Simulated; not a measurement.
The calculation used DFT PBE, scalar-relativistic, plane waves, PAW. Settings of the last relaxation (14-atom cell): 420 eV, 6×6×6 k points, Gaussian smearing of 0.10 eV, no spin polarisation.

The zero of energy is the elements' standard structures at the same level (N₂ as a molecule); no fitted shifts are applied.

Question: Find a candidate trigonal metal with formula B6N, with a formation energy near −0.33 eV/atom and a density near 2.51 g/cm³, in a cell of 14 atoms.

Answer: B6N, space group R-3m (No. 166). Around B on its first site lie 1 N at 1.48 Å and 5 B at 1.79–1.81 Å; around B on its second site lie 1 B at 1.69 Å and 5 B at 1.80–1.82 Å; N has 3 B at 1.48 Å.

```yaml
crystal:
  lattice:
    - [2.72095, 1.57094, 4.07632]
    - [-2.72095, 1.57094, 4.07632]
    - [0.00000, -3.14188, 4.07632]
  atoms:
    - { symbol: B, position: [0.67097, 0.20336, 0.20336] }
    - { symbol: B, position: [0.20336, 0.20336, 0.67097] }
    - { symbol: B, position: [0.20336, 0.67097, 0.20336] }
    - { symbol: B, position: [0.00103, 0.33524, 0.00103] }
    - { symbol: B, position: [0.00103, 0.00103, 0.33524] }
    - { symbol: B, position: [0.33524, 0.00103, 0.00103] }
    - { symbol: B, position: [0.79664, 0.32903, 0.79664] }
    - { symbol: B, position: [0.32903, 0.79664, 0.79664] }
    - { symbol: B, position: [0.79664, 0.79664, 0.32903] }
    - { symbol: B, position: [0.66476, 0.99897, 0.99897] }
    - { symbol: B, position: [0.99897, 0.66476, 0.99897] }
    - { symbol: B, position: [0.99897, 0.99897, 0.66476] }
    - { symbol: N, position: [0.37291, 0.37291, 0.37291] }
    - { symbol: N, position: [0.62709, 0.62709, 0.62709] }
```

- Volume per atom: 7.47 Å³
- Density: 2.51 g/cm³
- Energy over the elements: −0.33 eV/atom
- Gap on the 6×6×6 mesh of the 14-atom cell: 0 eV (a metal)

The structure comes from a proposed guess, relaxed at this level; another structure or a mixture of phases may lie lower. The answer needn't be unique; the calculation gave this one.

A later test with randomly moved atoms came back to the same energy, though modes that don't fit the test's cell weren't probed.

Wall times with 14 atoms in the input, where recorded: PBE single point (2 runs), 66 to 67 s each; PBE cell relaxation (2 runs), 68 to 81 s each. They ran on one thread of Intel Xeon at 2.5 GHz (Skylake/Cascade Lake). Launch command: `dft run input.yaml --threads 1 --pin off --max-ram 2560MiB --backend cpu --events-out ev --progress --plain --runs-dir out`. The times give a sense of scale, and aren't a controlled comparison. The hosts were shared, and the program was a development build.
